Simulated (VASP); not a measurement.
## TePd: elastic constants with LDA

The system is TePd.

```
Pd Te
1.0
     4.03477    0.00000    0.00000
    -2.01739    3.49422    0.00000
     0.00000    0.00000    3.93774
Pd Te
1 1
Direct
  0.00000 0.00000 0.00000
  0.66667 0.33333 0.50000
```

Measurements of this composition are mostly on another form, of space group No. 194.

- Program: VASP 6.6.1
- Task: elastic constants
- Functional: LDA
- Potentials or basis: VASP PAW LDA potentials, release 64 (Pd, Te)
- Cutoff: 600 eV
- k mesh: 6 × 6 × 5
- Occupations: gaussian, width 0.02 eV
- Spin: no spin polarisation
- Ions in elastic constants: relaxed
- Further INCAR settings: ALGO = Normal; EDIFF = 1e-08; IBRION = 6; POTIM = 0.015; NSW = 1; ISIF = 3

The relaxed volume is 21.27 Å³/atom. The relaxed cell is a = 3.928 Å, b = 3.928 Å, c = 3.184 Å, α = 90.00°, β = 90.00°, γ = 120.00°, the space group after relaxing (to 0.05 Å) is P-6m2 (No. 187) and the voigt bulk modulus is 114 GPa. The highest phonon frequency at Γ, LO-TO splitting left out is 106 cm⁻¹ and the most unstable mode is 53i cm⁻¹.

The path:
| step | energy change (eV) | largest force (eV/Å) | pressure (GPa) | volume (Å³) |
| --- | --- | --- | --- | --- |
| 1 | 0.0000 | 0.0000 | -15.92 | 55.52 |
| 2 | -0.5707 | 0.0000 | 24.32 | 36.14 |
| 3 | -0.9447 | 0.0000 | -0.62 | 41.97 |
| 4 | -0.9453 | 0.0000 | 0.03 | 41.73 |
| 5 | -0.9448 | 0.0000 | 0.74 | 41.48 |
| 6 | -0.9452 | 0.0000 | -0.65 | 42.02 |
| 7 | -0.9456 | 0.0000 | -0.11 | 41.79 |
| 8 | -0.9460 | 0.0000 | -0.08 | 41.82 |
| 9 | -0.9467 | 0.0000 | -0.02 | 41.89 |
| 10 | -0.9578 | 0.0000 | -0.03 | 42.01 |
| 11 | -0.9828 | 0.0000 | -0.06 | 42.21 |
| 12 | -0.9935 | 0.0000 | 0.56 | 42.46 |
| 13 | -0.9956 | 0.0000 | 0.25 | 42.39 |
| 14 | -0.9888 | 0.0000 | -2.30 | 43.50 |
| 15 | -0.9957 | 0.0000 | -0.06 | 42.52 |
| 16 | -0.9957 | 0.0000 | -0.06 | 42.51 |
| 17 | -0.9957 | 0.0000 | 0.03 | 42.48 |
| 18 | -0.9957 | 0.0000 | -0.01 | 42.50 |
| 19 | -0.9957 | 0.0000 | -0.02 | 42.50 |
| 20 | -0.9957 | 0.0000 | -0.07 | 42.54 |
| 21 | -0.9957 | 0.0000 | -0.17 | 42.63 |
| 22 | -0.9958 | 0.0000 | -0.10 | 42.56 |
| 23 | -0.9958 | 0.0000 | -0.14 | 42.60 |
| 24 | -0.9958 | 0.0000 | -0.13 | 42.59 |
| 25 | -0.9958 | 0.0000 | -0.12 | 42.59 |
| 26 | -0.9958 | 0.0000 | -0.07 | 42.58 |
| 27 | -0.9958 | 0.0000 | -0.09 | 42.59 |
| 28 | -0.9958 | 0.0000 | -0.10 | 42.59 |
| 29 | -0.9958 | 0.0000 | -0.08 | 42.58 |
| 30 | -0.9958 | 0.0000 | -0.08 | 42.56 |
| 31 | -0.9958 | 0.0000 | 0.06 | 42.52 |
| 32 | -0.9958 | 0.0000 | 0.02 | 42.54 |
| 33 | -0.9958 | 0.0000 | 0.00 | 42.55 |

Final structure:
```yaml
crystal:
  lattice:
    - [3.92793, 0.00000, 0.00000]
    - [-1.96397, 3.40169, 0.00000]
    - [0.00000, 0.00000, 3.18426]
  atoms:
    - { symbol: Pd, position: [0.00000, 0.00000, 0.00000] }
    - { symbol: Te, position: [0.66667, 0.33333, 0.50000] }
```

Phonon frequencies in cm⁻¹ (negative: imaginary):
| q point | frequencies |
| --- | --- |
| (0.000, 0.000, 0.000) | -53 -53 0 0 0 106 |

Elastic tensor in Voigt notation (GPa, in the Cartesian axes of the cell as first typed):
```
108 103 109   0   0   0
103 108 109   0   0   0
109 109 171   0   0   0
  0   0   0 -18   0   0
  0   0   0   0 -18   0
  0   0   0   0   0   2
```

Clamped-ion elastic tensor (GPa):
```
108 103 109   0   0   0
103 108 109   0   0   0
109 109 171   0   0   0
  0   0   0 -18   0   0
  0   0   0   0 -18   0
  0   0   0   0   0   2
```

Run time: 5.3 min on 1 thread of Intel(R) Xeon(R) Platinum 8488C (Sapphire Rapids), on a shared host, peak memory 0.23 GiB.

Caveat: some modes are imaginary; the volume moved by over 15 % at a fixed basis, so the end points are rough; the elastic tensor has a negative eigenvalue, so either the cell is unstable as it stands or the mesh is too thin. Spin-orbit coupling is left out, which matters for the levels of Te.
